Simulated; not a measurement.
Consider a crystal of As2O5 in space group Cmmm (No. 65), with As on 4j; O on 4i, 4f and 2c. The guess for As2O5 was made by a generator: 5-connected net, bridging atoms on its edges, bridges bent.

All numbers below come from DFT PBE, scalar-relativistic, plane waves, PAW. Cutoff 420 eV, Γ-centred mesh, Gaussian smearing, no spin polarisation.

Formation energies are uncorrected and refer to the elements' standard structures at the same level (O₂ as a molecule).

Problem. Predict the relaxed structure.

Solution.

Space group Cmmm (No. 65). a = 7.112 Å, b = 8.038 Å, c = 3.401 Å, α = 90.00°, β = 90.00°, γ = 90.00°
```csv
atom,site,symmetry,x,y,z
As,4j,m2m,0.5000,0.2170,0.5000
O,4i,m2m,0.5000,0.2960,0.0000
O,4f,..2/m,0.2500,0.2500,0.5000
O,2c,mmm,0.5000,0.0000,0.5000
```

Around As lie 5 O at 1.74–1.82 Å; around O on a site of symmetry m2m lie 2 As at 1.82 Å; O on a site of symmetry 2/m has 2 As at 1.80 Å; O on a site of symmetry mmm is surrounded by 2 As at 1.74 Å. Another local minimum with the same sites may exist.

Problem. And its energy and gap?

Solution. The energy over the elements is −0.70 eV/atom. The gap on the 8×8×12 mesh of the 7-atom cell is 0 eV (a metal). A negative formation energy is needed for stability but isn't enough: competing phases decide.

The last run used Gaussian smearing of 0.10 eV. The zero gap may come from the functional, which often closes small gaps. The reference form of As is held partly by dispersion forces, which this level lacks. Symmetry constrained the relaxation, so the result can be a saddle point.

Wall-clock times with 7 atoms in the input, where recorded: PBE single point, 4.7 s; PBE cell relaxation (2 runs), 99 s to 5.2 min each. They ran on one thread of Arm Neoverse V1. Launch command: `dft run input.yaml --threads 1 --pin off --max-ram 2560MiB --backend cpu --events-out ev --progress --plain --runs-dir out`. Each time covers all that its run computed. The hosts were shared with other jobs. The program was a development build.
